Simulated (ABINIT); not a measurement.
Crystal: TiP.

```
Ti P
1.0
     0.00000    2.77530    2.77530
     2.77530    0.00000    2.77530
     2.77530    2.77530    0.00000
Ti P
1 1
Cartesian
  2.7753 2.7753 2.7753
  1.3877 1.3877 1.3877
```

The cell was built by a generator and needn't be a form met in nature.

| Property | Result |
| --- | --- |
| Program | ABINIT 10.8.3 (patched build) |
| Task | single point |
| Functional | PBE |
| Potentials or basis | JTH PAW PBE v2.0 |
| Cutoff | 544 eV |
| k mesh | 8 × 8 × 8 |
| Occupations | fermi-dirac, width 0.05 eV |
| Spin | no spin polarisation |

On this cell: pressure 0.2 GPa; largest force zero by symmetry; band gap on the k mesh none (metal or under the smearing width).

The same run follows on a disturbed copy (atoms moved at random, drawn with an rms of 0.05 Å):

```xyz
2
Lattice="0.0000 2.7753 2.7753 2.7753 0.0000 2.7753 2.7753 2.7753 0.0000" Properties=species:S:1:pos:R:3 pbc="T T T"
Ti    2.7956    2.7787    2.8347
P     1.4165    1.4148    1.3623
```

Q: What changes?

A: The energy (extrapolated to zero smearing) moves by +17.6 meV/atom; pressure 0.5 GPa; largest force 0.810 eV/Å; band gap on the k mesh none (metal or under the smearing width).

Forces in eV/Å, atoms in the order of the input:
```
Ti   0.028  0.204 -0.783
P   -0.028 -0.204  0.783
```

Stress tensor (GPa, compression positive):
```
 0.63 -3.70  1.00
-3.70  0.60  0.25
 1.00  0.25  0.20
```

Timing: of two timed runs behind this (PBE single point; inputs of 2 atoms), the shorter needed 17 s of wall time and the longer 2 min, on one thread of Arm Neoverse V2. Launch command: `abinit run.abi > log 2>&1`. The hosts were shared with other jobs.
